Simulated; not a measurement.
## Mo/SiC/TaN: conductance against the thickness of the layer

Aim: the conductance of Mo/SiC/TaN junctions as the barrier thickens. The lower electrode is Mo bcc(001), the upper one TaN rock salt(001); the barrier is SiC zinc blende(001) (C and C faces). In the first transport cell, after relaxation, the nearest pair of electrode and barrier is Mo–C at 2.40 Å, at a slant, at the lower face and Ta–C at 2.19 Å, at a slant, at the upper one. All share a net of side 3.15 Å, which strains the lower electrode by +0.0 %, the upper one by +0.8 % and the barrier by +1.7 %, against typed lattice constants near PBE's. The first steps treat the bulk electrodes alone.

Calculated with an electronic-structure code; PBE DFT, plane waves, PAW files, in the first sound run; inputs show where later runs differ.

## 1. The structure

Symmetry: Im-3m, No. 229, cubic system. The conventional cell has a = 3.150 Å, b = 3.150 Å, c = 3.150 Å, α = 90.00°, β = 90.00°, γ = 90.00°. Mo has 8 Mo at 2.73 Å nearest.

## 2. The strained electrode, 2 atoms, electrode Mo bcc(001)

The electrode is held to the junction's net and relaxed along the normal; its spacing is used for the ideal lead layers.

The input, input.yaml:

```yaml
crystal:
  lattice:
    - [3.15, 0.0, 0.0]
    - [0.0, 3.15, 0.0]
    - [0.0, 0.0, 3.15]
  atoms:
    - { symbol: Mo, position: [0.0, 0.0, 0.0] }
    - { symbol: Mo, position: [0.5, 0.5, 0.5] }
kpoints:
  mp_grid: { grid: [10, 10, 10] }
scf:
  occupations: { method: fermi_dirac, width: 0.1 }
  max_iter: 150
hamiltonian:
  xc: pbe
relax:
  f_tol: 0.01
  max_steps: 40
  cell: { fix: [a, b, angles] }
```

Started as:

```bash
dft run input.yaml --threads 4 --pin off --max-ram 12288MiB --backend cpu --events-out ev --progress --plain --runs-dir out
```

Numbers of over 12 decimals in the logs are rounded to 6 here.

Output:

```text
Warning: crystal.symmetry: narrowed to the stabiliser of the fixed cell quantities (relax.cell.fix) — unitary ops 96 → 32. The narrowing is safe, since a smaller group never makes results wrong: the run goes on under it, on as many k-points as the starting group would need, or more. Excluded: 64 operations that would move a fixed cell quantity at a test strain (relax.cell.fix fixes a, b, alpha, beta, gamma). The cell can leave their symmetry as it relaxes.
Engine: dft, aarch64-unknown-linux-gnu
Pseudopotentials: kind: paw
Pseudopotential: Mo, paw, valence charge 14, recommended cutoff 420 eV (normal), Mo.paw
Functional definition: PBE
  parameter kappa = 0.804
  parameter beta = 0.066725
  exchange = pbe_x(kappa = kappa, mu = beta*pi^2/3)
  correlation = pbe_c(beta = beta)
Crystal: 2 atoms, lattice volume = 31.256 Å³
Basis set: ecut = 420 eV, 619 PW (Γ), exchange–correlation on 48×48×48 points (8 copies of the dense FFT grid, shifted against one another)
Bands: 18, of which v1, the nominal top of the filled ones, is band 14 counted from 1 (13 counted from 0)
Symmetry: 32 space group operations
k-points: 126 of 1000
Non-local potential: Mo, projectors of the file, l = 0: 3, l = 1: 2, l = 2: 2, l = 3: 1
PAW form: soft (Blöchl's): semilocal exchange-correlation on the pseudo side does not see the compensation charge
PAW one-centre angular grid: Mo, 590 points (default); XC on 64 Gauss nodes
Initial density: superposition of atomic densities (neutral atoms: chi_scale 0, normalization atom), corrected by the library's trained network
Initial wavefunctions: pseudopotential atomic-orbital guess
Functional: x = pbe(κ = 0.804, μ = 0.219515), c = pbe(β = 0.066725)
SCF iter   1: F=—  HF=-9912.065036 eV  |F-HF|=—  |Δ(HF+E_count)|=         —  Δρ=2.60e-3  dr2=9.10e-4  ethr=1.77e-3  ⟨swp⟩=5.2  Hψ=10044  notcnv=0
preconditioner: auto → none  [metal: Δε(μ)=0.076 eV  Ē_g=4.627 eV  σ=0.100 eV  W_gap=0.19  n_scr=6 (ndim 8)  ℏωp=23.0 eV  f_vac=0.000  D(μ)=1.24/eV (n_scr^D=6)  sad-step TF]
SCF iter   2: F=—  HF=-9912.065050 eV  |F-HF|=—  |Δ(HF+E_count)|=   1.47e-5  Δρ=1.57e-3  dr2=3.43e-4  ethr=3.25e-6  ⟨swp⟩=2.1  Hψ=4261  notcnv=0
SCF iter   3: F=—  HF=-9912.065083 eV  |F-HF|=—  |Δ(HF+E_count)|=   3.23e-5  Δρ=3.74e-4  dr2=3.27e-5  ethr=1.22e-6  ⟨swp⟩=1.6  Hψ=3013  notcnv=0
SCF iter   4: F=—  HF=-9912.065074 eV  |F-HF|=—  |Δ(HF+E_count)|=   8.88e-6  Δρ=1.47e-4  dr2=2.47e-6  ethr=1.17e-7  ⟨swp⟩=2.7  Hψ=3966  notcnv=0
SCF iter   5: F=—  HF=-9912.065075 eV  |F-HF|=—  |Δ(HF+E_count)|=   8.94e-7  Δρ=4.45e-5  dr2=3.93e-7  ethr=8.82e-9  ⟨swp⟩=2.0  Hψ=4055  notcnv=0
SCF iter   6: F=-9912.065075 eV  HF=-9912.065075 eV  |F-HF|=3.38e-8  |Δ(HF+E_count)|=   1.54e-7  Δρ=1.50e-5  dr2=3.93e-8  ethr=3.57e-10  ⟨swp⟩=4.0  Hψ=7840  notcnv=0
SCF 1 converged in 6 iterations: F = -9912.065075 eV  dr2 = 3.93e-8
  greatest PAW one-centre occupation: 0.998 electrons in one spin orbital (limit 2), on the Mo atom at site 1 (counted from 0), in its partial waves of l = 0
relax step   1: F+E_penalty+E_count = -9912.06507451 eV  Δ(F+E_penalty+E_count) = +0.000e0 eV  max|allowed force component| = 2.416e-30 eV/Å  Δτ_max = 0.0000 Å  P = +2.545 GPa  Ω = 31.256 Å³  fix = [a, b, alpha, beta, gamma]  reactions: a +2.545, b +2.545 GPa  (6 SCF iters, dr2 threshold 1.00e-7 eV, accepted)
Crystal: 2 atoms, lattice volume = 31.818 Å³
Initial density: handed on by an earlier stage of this run
Initial wavefunctions: those handed on with the density
iter 1 solved again at ethr=1.55e-6 eV; its pass at ethr=3.10e-3 eV (dr2=4.35e-4 eV) is discarded
SCF iter   1: F=—  HF=-9912.059291 eV  |F-HF|=—  |Δ(HF+E_count)|=         —  Δρ=2.13e-3  dr2=4.44e-4  ethr=1.55e-6  ⟨swp⟩=2.0  Hψ=14483  notcnv=0
preconditioner: auto → none  [metal: Δε(μ)=0.005 eV  Ē_g=4.528 eV  σ=0.100 eV  W_gap=0.01  n_scr=6 (ndim 8)  ℏωp=22.8 eV  f_vac=0.000  D(μ)=1.26/eV (n_scr^D=6)]
SCF iter   2: F=—  HF=-9912.059379 eV  |F-HF|=—  |Δ(HF+E_count)|=   8.71e-5  Δρ=1.07e-3  dr2=1.10e-4  ethr=1.55e-6  ⟨swp⟩=1.0  Hψ=2268  notcnv=0
SCF iter   3: F=—  HF=-9912.059417 eV  |F-HF|=—  |Δ(HF+E_count)|=   3.86e-5  Δρ=4.87e-5  dr2=5.77e-7  ethr=3.93e-7  ⟨swp⟩=1.0  Hψ=2268  notcnv=0
iter 4 did not close the SCF: its close was put off for the readings that it lacked (scf_convergence_deferred on its scf_iter line)
SCF iter   4: F=-9912.059417 eV  HF=-9912.059417 eV  |F-HF|=4.46e-9  |Δ(HF+E_count)|=   8.47e-8  Δρ=1.44e-5  dr2=1.52e-8  ethr=2.06e-9  ⟨swp⟩=2.0  Hψ=3971  notcnv=0
iter 5 did not close the SCF: its close was put off for the readings that it lacked (scf_convergence_deferred on its scf_iter line)
SCF iter   5: F=-9912.059417 eV  HF=-9912.059417 eV  |F-HF|=1.76e-10  |Δ(HF+E_count)|=   5.36e-9  Δρ=2.20e-6  dr2=4.53e-10  ethr=5.43e-11  ⟨swp⟩=2.3  Hψ=3084  notcnv=0
SCF iter   6: F=-9912.059417 eV  HF=-9912.059417 eV  |F-HF|=9.09e-12  |Δ(HF+E_count)|=  2.42e-10  Δρ=2.66e-7  dr2=8.60e-12  ethr=1.62e-12  ⟨swp⟩=1.0  Hψ=7048  notcnv=0
SCF 2 converged in 6 iterations: F = -9912.059417 eV  dr2 = 8.60e-12
relax step   2: F+E_penalty+E_count = -9912.05941710 eV  Δ(F+E_penalty+E_count) = +5.657e-3 eV  max|allowed force component| = 1.331e-30 eV/Å  Δτ_max = 0.0000 Å  P = -2.024 GPa  Ω = 31.818 Å³  energy of the carried Pulay correction = -1.674e-4 eV  fix = [a, b, alpha, beta, gamma]  (6 SCF iters, dr2 threshold 2.00e-7 eV, rejected (line search))
Crystal: 2 atoms, lattice volume = 31.433 Å³
iter 1 solved again at ethr=7.77e-7 eV; its pass at ethr=3.10e-3 eV (dr2=2.18e-4 eV) is discarded
SCF iter   1: F=—  HF=-9912.066307 eV  |F-HF|=—  |Δ(HF+E_count)|=         —  Δρ=1.46e-3  dr2=2.03e-4  ethr=7.77e-7  ⟨swp⟩=2.4  Hψ=14351  notcnv=0
preconditioner: auto → none  [metal: Δε(μ)=0.026 eV  Ē_g=4.595 eV  σ=0.100 eV  W_gap=0.06  n_scr=6 (ndim 8)  ℏωp=22.9 eV  f_vac=0.000  D(μ)=1.25/eV (n_scr^D=6)]
SCF iter   2: F=—  HF=-9912.066347 eV  |F-HF|=—  |Δ(HF+E_count)|=   3.99e-5  Δρ=7.28e-4  dr2=5.03e-5  ethr=7.24e-7  ⟨swp⟩=1.0  Hψ=2268  notcnv=0
SCF iter   3: F=—  HF=-9912.066368 eV  |F-HF|=—  |Δ(HF+E_count)|=   2.08e-5  Δρ=3.21e-5  dr2=2.43e-7  ethr=1.80e-7  ⟨swp⟩=1.0  Hψ=2268  notcnv=0
SCF iter   4: F=—  HF=-9912.066367 eV  |F-HF|=—  |Δ(HF+E_count)|=   1.37e-7  Δρ=1.05e-5  dr2=7.66e-9  ethr=8.67e-10  ⟨swp⟩=2.0  Hψ=3969  notcnv=0
SCF iter   5: F=—  HF=-9912.066367 eV  |F-HF|=—  |Δ(HF+E_count)|=   2.67e-9  Δρ=1.24e-6  dr2=1.80e-10  ethr=2.73e-11  ⟨swp⟩=2.4  Hψ=3598  notcnv=0
SCF iter   6: F=-9912.066367 eV  HF=-9912.066367 eV  |F-HF|=1.82e-12  |Δ(HF+E_count)|=  5.28e-11  Δρ=1.87e-7  dr2=4.10e-12  ethr=1.00e-12  ⟨swp⟩=5.0  Hψ=9748  notcnv=0
SCF 3 converged in 6 iterations: F = -9912.066367 eV  dr2 = 4.10e-12
relax step   3: F+E_penalty+E_count = -9912.06636741 eV  Δ(F+E_penalty+E_count) = -1.293e-3 eV  max|allowed force component| = 7.691e-30 eV/Å  Δτ_max = 0.0000 Å  P = +1.049 GPa  Ω = 31.433 Å³  energy of the carried Pulay correction = -5.318e-5 eV  fix = [a, b, alpha, beta, gamma]  reactions: a +1.623, b +1.623 GPa  (6 SCF iters, accepted)
[...]
relax step   4: F+E_penalty+E_count = -9912.06637161 eV  Δ(F+E_penalty+E_count) = -4.197e-6 eV  max|allowed force component| = 6.508e-30 eV/Å  Δτ_max = 0.0000 Å  P = +1.105 GPa  Ω = 31.427 Å³  energy of the carried Pulay correction = -5.116e-5 eV  fix = [a, b, alpha, beta, gamma]  reactions: a +1.658, b +1.658 GPa  (6 SCF iters, dr2 threshold 2.55e-8 eV, accepted)
Initial wavefunctions: pseudopotential atomic-orbital guess (no wavefunctions were taken with the density)
iter 1 solved again at ethr=4.34e-8 eV; its pass at ethr=3.10e-3 eV (dr2=1.22e-5 eV) is discarded
SCF iter   1: F=—  HF=-9912.066420 eV  |F-HF|=—  |Δ(HF+E_count)|=         —  Δρ=1.68e-5  dr2=1.27e-8  ethr=4.34e-8  ⟨swp⟩=3.0  Hψ=16381  notcnv=0
SCF iter   2: F=—  HF=-9912.066425 eV  |F-HF|=—  |Δ(HF+E_count)|=   5.40e-6  Δρ=7.68e-6  dr2=2.29e-9  ethr=4.54e-11  ⟨swp⟩=2.1  Hψ=3990  notcnv=0
SCF iter   3: F=—  HF=-9912.066425 eV  |F-HF|=—  |Δ(HF+E_count)|=   2.17e-9  Δρ=1.09e-6  dr2=8.98e-11  ethr=8.17e-12  ⟨swp⟩=2.6  Hψ=3793  notcnv=0
iter 4 did not close the SCF: its close was put off for the readings that it lacked (scf_convergence_deferred on its scf_iter line)
SCF iter   4: F=-9912.066425 eV  HF=-9912.066425 eV  |F-HF|=3.64e-12  |Δ(HF+E_count)|=  5.64e-11  Δρ=2.16e-7  dr2=2.86e-12  ethr=1.00e-12  ⟨swp⟩=2.0  Hψ=3989  notcnv=0
iter 5 did not close the SCF: its close was put off for the readings that it lacked (scf_convergence_deferred on its scf_iter line)
SCF iter   5: F=-9912.066425 eV  HF=-9912.066425 eV  |F-HF|=1.82e-12  |Δ(HF+E_count)|=  1.82e-12  Δρ=3.11e-8  dr2=9.55e-14  ethr=1.00e-12  ⟨swp⟩=1.0  Hψ=2268  notcnv=0
iter 6 did not close the SCF: its close was put off for the readings that it lacked (scf_convergence_deferred on its scf_iter line)
SCF iter   6: F=-9912.066425 eV  HF=-9912.066425 eV  |F-HF|=0.00e0  |Δ(HF+E_count)|=  5.46e-12  Δρ=2.75e-9  dr2=7.50e-16  ethr=1.00e-12  ⟨swp⟩=1.0  Hψ=2268  notcnv=0
iter 7 did not close the SCF: its close was put off for the readings that it lacked (scf_convergence_deferred on its scf_iter line)
SCF iter   7: F=-9912.066425 eV  HF=-9912.066425 eV  |F-HF|=3.64e-12  |Δ(HF+E_count)|=  3.64e-12  Δρ=5.29e-10  dr2=3.22e-17  ethr=1.00e-12  ⟨swp⟩=1.0  Hψ=2268  notcnv=0
SCF iter   8: F=-9912.066425 eV  HF=-9912.066425 eV  |F-HF|=1.82e-12  |Δ(HF+E_count)|=    0.00e0  Δρ=1.54e-10  dr2=2.40e-18  ethr=1.00e-12  ⟨swp⟩=1.0  Hψ=5040  notcnv=0
SCF 5 converged in 8 iterations: F = -9912.066425 eV  dr2 = 2.40e-18
relax step   5: F+E_penalty+E_count = -9912.06642542 eV  Δ(F+E_penalty+E_count) = -5.381e-5 eV  max|allowed force component| = 2.071e-30 eV/Å  Δτ_max = 0.0000 Å  P = +1.104 GPa  Ω = 31.427 Å³  fix = [a, b, alpha, beta, gamma]  reactions: a +1.657, b +1.657 GPa  stress off target by 2.79e-3 GPa on what of the cell is left free  SCF on the basis re-selected at this cell (its energy is not comparable with the rows above)  (8 SCF iters)
basis re-selected at this cell: Δ(F+E_penalty+E_count) = -5.381e-5 eV, ΔP = -0.001 GPa vs the last step (what re-selecting the basis moved, of the pressure what is left beyond the Pulay correction that the steps carried, after the strain that the cell walked since its last selection, with what the two solves' SCF thresholds leave and, on support functions, any second-order correction that the steps lacked; it is no m [...]
SCF converged after 8 iterations
Free energy (F): -9912.066425 eV
Harris-Foulkes:  -9912.066425 eV  (|F-HF|=1.82e-12)
Internal energy: -9912.024885 eV  (E = F + TS)
E sigma→0 (E₀):  -9912.045655 eV
Entropy (-TS):   -0.041541 eV (-20.770 meV/atom)
Fermi energy:    21.009118 eV
--- Per-component energies (eV) ---
  E_band       = -112.959528
  E_kinetic    = 881.733763
  E_local      = -1575.422800  (includes V_loc(G=0)·N_el)
  E_nonlocal   = 285.225483
  E_hartree    = 520.736811
  E_xc         = -367.123459
  E_vxc        = -458.216004  (∫ρ·V_xc dr)
  E_paw        = -6402.421859  (= ΣΔE_a)
  E_vpaw       = -287.753675  (= ΣTr[D̂ρ^β])
  E_aug_tail   = 0.000083  (compensation charges beyond the density's cutoff)
  E_ewald      = -3254.752907
  E_smearing   = -0.041541  (= −TS)
  E_closure    = 0.000000  (closes the sum)
  Σ components = -9912.066425   (vs F -9912.066425, Δ=0.00e0)
--- Forces (eV/Å), atoms counted from 1 ---
  atom   1  Mo     0.00000000    -0.00000000     0.00000000
  atom   2  Mo     0.00000000    -0.00000000     0.00000000
  max |Σ_I F_I| component: 4.00e-29 eV/Å
--- Stress (GPa, compression-positive) ---
        1.656934      -0.000000       0.000000
       -0.000000       1.656934      -0.000000
        0.000000      -0.000000      -0.002792
  P = ⅓ Tr σ = 1.1037 GPa (11.037 kbar)
--- Band table (eV; the first three rows and the last of 126) ---
  k-point 0: bands = [... 10 lower, 15.5922, 19.6078, 19.6078, 19.6697, 22.5917, 22.6714, 24.9173, 24.9364]
  k-point 1: bands = [... 10 lower, 15.7657, 19.5979, 19.5979, 19.7655, 22.3027, 22.7679, 24.3479, 24.3479]
  k-point 2: bands = [... 10 lower, 16.2718, 19.5989, 19.5989, 20.0495, 21.5366, 23.0369, 23.1951, 23.1951]
  k-point 125: bands = [... 10 lower, 18.3803, 18.3803, 18.3803, 18.3803, 23.3840, 23.3840, 23.4277, 23.4277]
--- Relaxed structure (4 steps of the walk, 3 accepted, 1 SCFs on fresh bases) ---
  F+E_penalty+E_count = -9912.06642542 eV   max|allowed force component| = 2.071e-30 eV/Å   (the final SCF, on the basis selected at the relaxed cell)
  cell:  # Å, volume = 31.4267 Å³
    - [3.15, 0, 0.0]
    - [0, 3.15, 0.0]
    - [0.0, 0.0, 3.167215]
  atoms:
    - { symbol: Mo, position: [0.0, 0.0, 0.0] }
    - { symbol: Mo, position: [0.5, 0.5, 0.500000] }
```

The job ended after 4.2 s (4 threads of Arm Neoverse V2, shared host; peak memory 0.37 GiB; 14 s of CPU time).

Step by step:

```csv
step,energy less that of the first step (eV),largest force component (eV/Å),pressure (GPa),volume (Å³)
1,0.0000,0.0000,2.54,31.26
2,0.0057,0.0000,-2.02,31.82
3,-0.0013,0.0000,1.05,31.43
4,-0.0013,0.0000,1.10,31.43
5*,-0.0014,0.0000,1.10,31.43
```

Relaxation steps marked * repeat the geometry before them on a plane-wave basis chosen anew for their cell, so energy and pressure can jump there. Relaxation step 2 was tried and not accepted.

```csv
cell as run,before,after,change
a (Å),3.150,3.150,+0.0 %
b (Å),3.150,3.150,+0.0 %
c (Å),3.150,3.167,+0.5 %
volume (Å³/atom),15.63,15.71,+0.5 %
```

Final coordinates:

```cif
data_structure
_symmetry_space_group_name_H-M 'P 1'
_symmetry_Int_Tables_number 1
_cell_length_a 3.1500
_cell_length_b 3.1500
_cell_length_c 3.1672
_cell_angle_alpha 90.000
_cell_angle_beta 90.000
_cell_angle_gamma 90.000
_cell_volume 31.43
loop_
_atom_site_label
_atom_site_type_symbol
_atom_site_fract_x
_atom_site_fract_y
_atom_site_fract_z
_atom_site_occupancy
Mo1 Mo 0.00000 0.00000 0.00000 1
Mo2 Mo 0.50000 0.50000 0.50000 1
```

Numbers from this step:

```yaml
free_energy: -9912.0664 eV
fermi_energy: 21.01 eV
pressure: 1.104 GPa
```

The cell grew by 0.5 % in volume.

(Continued in part 2 of 7.)

[Logs are printed without paths, hosts, clocks, repeated set-up lines and the standing remarks that a program may print on its own settings, such as how far it seeks lower states.]

[Hosts, paths, dates, database ids (printed as entryN), source tags and the programs' standing remarks are cut or masked in the printed files.]
